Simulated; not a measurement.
TlI built on the CsCl prototype, relaxed with r2SCAN in a PAW code. The symmetry is Pm-3m (No. 221, cubic); conventional cell a = 4.244 Å, 38.22 Å³ an atom. Around Tl lie 8 I at 3.68 Å; around I lie 8 Tl at 3.68 Å.

The axes x, y and z are those of this cell:
```
Tl I
1.0
     4.24414    0.00000    0.00000
     0.00000    4.24414    0.00000
     0.00000    0.00000    4.24414
Tl I
1 1
Cartesian
  0.0000 0.0000 0.0000
  2.1221 2.1221 2.1221
```

Unstrained: The PBE gap is indirect, 1.727 eV (Γ–R (0.33 of the way from Γ) to R), below the direct gap of 2.042 eV at X. r2SCAN gives an indirect gap of 2.070 eV, from k = (0.169, 0.172, 0.172) to R; the least direct gap is 2.479 eV at X. HSE06 gives an indirect gap of 2.373 eV, from k = (0.169, 0.172, 0.172) to R; the least direct gap is 2.678 eV at X. Meshes: PBE 6×6×6, r2SCAN 6×6×6, HSE06 4×4×4. Strains are changes of length per length. After each strain the atoms were relaxed again with r2SCAN within the symmetry that the strain leaves, so tilts or polar shifts that break it weren't tested; points keep the names that they have in the unstrained zone. The values are computed, spin-unpolarised, and not measurements.

**Question.** Estimate what epitaxial -1.79 % in the plane normal to [111], free normal strain +2.32 % does to the gap.

**Answer.** r2SCAN: the gap goes from 2.070 to 1.897 eV (-0.173 eV); the edges go from (0.169, 0.172, 0.172) → R to (0.154, 0.154, -0.208) → R. HSE06: the gap goes from 2.373 to 2.195 eV (-0.178 eV); the edges go from (0.169, 0.172, 0.172) → R to (0.154, 0.154, -0.208) → R. The r2SCAN energy rises by 2.1 meV an atom.

**Question.** Estimate what uniaxial +3.05 % along z, other directions held does to the gap.

**Answer.** r2SCAN: the gap goes from 2.070 to 2.114 eV (+0.044 eV); the edges go from (0.169, 0.172, 0.172) → R to (0.161, 0.161, 0.185) → R. The r2SCAN energy rises by 3.8 meV an atom.

Spin-orbit coupling is left out; in compounds of Pb, Bi, Tl or Hg it can lower a gap by up to about 1 eV, split its edges or invert the bands.

Where an edge lies off the special points, it is a point of the mesh or the k point where a search put PBE's edge or least direct gap, reused for the other functionals, whose own edges may lie a little apart.

Coordinates of k points refer to the reciprocal vectors of the primitive cell of the runs.

The meshes of the hybrids are coarse, so their gaps aren't converged to the digits shown.

Run times: 9 timed runs behind this (inputs of 2 atoms) took 8.7 s to 2.9 min of wall time each (median 36 s), on 2 to 4 threads of Intel Xeon at 2.5 GHz (Skylake/Cascade Lake), where recorded. For example: PBE band structure, 8.7 s on 2 threads; r2SCAN single point (3 runs), 9.9 to 22 s each on 2 to 4 threads; r2SCAN relaxation, 36 s on 2 threads; PBE relaxation, 37 s on 2 threads; HSE06 single point (2 runs), 2.5 to 2.9 min each on 2 to 4 threads. Launch command of the longest: `dft run input.yaml --threads 2 --pin off --max-ram 2211MiB --backend cpu --events-out ev --progress --plain --runs-dir out`. Each time covers all that its run computed. Some hosts were shared with other jobs. The program was a development build.
